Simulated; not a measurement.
Method: DFT PBE, scalar-relativistic, plane waves, PAW. All cells share a 420 eV cutoff and Γ-centred k meshes spaced at most about 0.3 Å⁻¹ (2π included). No spin polarisation in the final relaxations.

Temperature and zero-point effects are left out.

Two relaxed structures of SiGe3O8:

A. Space group P-4m2 (No. 115), tetragonal, a = 5.556 Å, c = 7.885 Å. Si has 4 O at 1.62 Å; around Ge on a site of symmetry -4m2 lie 4 O at 1.73 Å; Ge on a site of symmetry 2mm has 4 O at 1.73–1.74 Å; around O on its first site lie 1 Si at 1.62 Å and 1 Ge at 1.74 Å; O on its second site is surrounded by 2 Ge at 1.73 Å.

B. Space group P-4 (No. 81), tetragonal, a = 5.073 Å, c = 7.587 Å. Si is surrounded by 4 O at 1.64 Å; Ge on a site of symmetry 2 has 4 O at 1.76–1.77 Å; Ge on a site of symmetry -4 is surrounded by 4 O at 1.76 Å; O on its first site is surrounded by 2 Ge at 1.76–1.77 Å; around O on its second site lie 1 Si at 1.64 Å and 1 Ge at 1.76 Å.

Problem. Which form is favoured at zero pressure, and by what margin per atom?

Solution. B is lower, by 102 meV/atom. A has space group P-4m2 (No. 115), 20.3 Å³/atom and a gap of 3.17 eV on its mesh; B has space group P-4 (No. 81), 16.3 Å³/atom and a gap of 3.96 eV. The denser one is the lower, and pressure would at first widen the difference. Both come from invented guesses.

Kohn–Sham gaps at this level usually fall short of measured ones. With atoms moved at random, P-4 came back. Other cells relaxed within their symmetry can be saddle points.

Run times: of two of the runs behind this (PBE cell relaxation; inputs of 12 atoms), the shorter took 94 s of wall time and the longer 3.8 min, on one thread of Intel Xeon at 2.7 GHz. Launch command: `dft run input.yaml --threads 1 --pin off --max-ram 2560MiB --backend cpu --events-out ev --progress --plain --runs-dir out`. The hosts were shared, so the times are rough. The program was a development build.
